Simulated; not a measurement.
ZrS2 built on the fluorite prototype, relaxed with r2SCAN. The symmetry is Fm-3m (No. 225, cubic); conventional cell a = 6.257 Å, 20.41 Å³ an atom. Around Zr lie 8 S at 2.71 Å; around S lie 4 Zr at 2.71 Å.

The axes x, y and z are those of this cell:
```
Zr S
1.0
     0.00000    3.12836    3.12836
     3.12836    0.00000    3.12836
     3.12836    3.12836    0.00000
Zr S
1 2
Cartesian
  0.0000 0.0000 0.0000
  1.5642 1.5642 1.5642
  4.6925 4.6925 4.6925
```

Unstrained: The HSE06 gap is indirect, 0.586 eV (X to Γ), below the direct gap of 0.641 eV at X. Meshes: HSE06 6×6×6. Strains are changes of length per length, and xy shears are angles. After each strain the atoms were relaxed again with r2SCAN within the symmetry that the strain leaves, so tilts or polar shifts that break it weren't tested; points keep the names that they have in the unstrained zone. Spin-unpolarised throughout. Whether this structure exists isn't addressed.

(1) Estimate what xy shear, engineering strain (angle) -5.0 % does to the gap.

(2) Estimate what uniaxial +1.0 % along x, other directions held does to the gap.

(3) For epitaxial +1.0 % in the plane normal to [111], how far does the free direction move, and what happens to the gap?

(4) For epitaxial -0.5 % in the xy plane, how far does the free direction move, and what happens to the gap?

(5) Estimate what isotropic -4.0 % on every length does to the gap.

(6) Order the strained cells by their HSE06 gap, smallest first.
A. epitaxial +1.0 % in the plane normal to [111]
B. isotropic -4.0 % on every length
C. epitaxial -0.5 % in the xy plane
D. xy shear, engineering strain (angle) -5.0 %
E. uniaxial +1.0 % along x, other directions held

Results:

(1) HSE06: the gap goes from 0.586 to 0.565 eV (-0.021 eV).

(2) HSE06: the gap goes from 0.586 to 0.541 eV (-0.045 eV).

(3) The normal strain at zero normal stress is -2.07 %, 2.07 of the in-plane strain with the sign turned. HSE06: the gap goes from 0.586 to 0.588 eV (+0.002 eV).

(4) The normal strain at zero normal stress is +0.20 %, 0.40 of the in-plane strain with the sign turned. HSE06: the gap goes from 0.586 to 0.509 eV (-0.077 eV).

(5) HSE06: the gap goes from 0.586 to 0.149 eV (-0.437 eV); so small a gap is at the limit of these settings.

(6) B (0.15 eV), C (0.51 eV), E (0.54 eV), D (0.56 eV), A (0.59 eV).

The meshes of the hybrids are coarse, so their gaps aren't converged to the digits shown.

Run times: 6 timed runs behind this (HSE06 single point; inputs of 3 atoms) needed 54 to 81 s of wall time each (median 67 s), on 2 threads of Intel Xeon Platinum 8559C (Emerald Rapids). Launch command: `dft run input.yaml --threads 2 --pin off --max-ram 2211MiB --backend cpu --events-out ev --progress --plain --runs-dir out`. The hosts were shared, so the times are rough. The program was a development build.
